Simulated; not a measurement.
## Slab of bcc Zr (100), 5 layers

The slab is cut from the bcc crystal, which needn't be the stable phase, as relaxed on PAW files (22.90 Å³/atom), with 16 Å of vacuum and a dipole correction:

```
CELL_PARAMETERS angstrom
3.57785 0.00000 0.00000
0.00000 3.57785 0.00000
0.00000 0.00000 23.15570
ATOMIC_POSITIONS crystal
Zr 0.00000 0.00000 0.34549
Zr 0.50000 0.50000 0.42274
Zr 0.00000 0.00000 0.50000
Zr 0.50000 0.50000 0.57726
Zr 0.00000 0.00000 0.65451
```

Computed with an electronic-structure code; functional PBE, scalar-relativistic. Settings: a Γ-centred 10×10×1 k mesh, Fermi–Dirac smearing of 0.1 eV, no spin polarisation. Methods: LAPW: all electrons, basis error target 1 meV/atom; PAW: frozen-core files, cutoff 420 eV.

The bulk energy comes from a cell in the slab's orientation on a 10×10×10 mesh. The surface energy is (E(slab) − N·E(bulk))/2A at zero smearing, the mean of both faces; thin slabs carry quantum-size effects.

Question: As cut, the LAPW slab lies 2.348 eV above 5 atoms of bulk. What surface energy is that?

Answer: Over two faces of 12.80 Å² it is 91.7 meV/Å², and times 16.02 J/m² per eV/Å² that gives γ = 1.469 J/m².

Question: What do relaxation and the other method give, and what work function comes out?

Answer: 

| method | γ as cut (J/m²) | γ relaxed (J/m²) | Φ as cut (eV) | Φ relaxed (eV) |
| --- | --- | --- | --- | --- |
| LAPW | 1.469 | 1.441 | 3.27 | 3.25 |
| PAW | 1.470 | 1.442 | 3.27 | 3.25 |

Question: How do the spacings between the planes relax?

Answer: From the bottom face up: d12 -4.9 % of 1.789 Å, d23 -1.4 % of 1.789 Å, d34 -1.4 % of 1.789 Å, d45 -4.9 % of 1.789 Å.

Question: A field of 0.3 V/Å is applied along the normal, atoms held. What follows?

Answer: LAPW finds an induced dipole of 0.2463 e·Å a cell (PAW 0.2462), that is 11.61 Å for 4πα over the area, against 6.93 Å between the outer atoms.

Question: A 3d core hole is made on one atom of each kind in every 1×1 cell (PAW hole dataset, neutral cell, valence without spin). What does it cost by layer?

Answer: layer 1 178.19 eV, layer 2 177.38 eV, layer 3 177.41 eV. Shifts between layers mean more than the absolute values, and a whole layer of holes screens otherwise than one hole.

Question: In the relaxed 1×1 cell, replace the outer, then the middle Zr by Nb, which changes a whole layer. What shift does this Z+1 picture give?

Answer: E(outer) − E(middle) = +0.86 eV by LAPW and +0.86 eV by PAW; a positive value puts the surface line at higher binding energy.

Run times: 13 timed runs behind this (inputs of 2 to 5 atoms) needed 1.1 to 93 s of wall time each (median 36 s), on 2 threads of Intel Xeon Platinum 8488C (Sapphire Rapids). Launch command: `dft run input.yaml --threads 2 --pin off --max-ram 4096MiB --backend cpu --events-out ev --progress --plain --runs-dir out`. The hosts were shared with other jobs. The program was a development build.
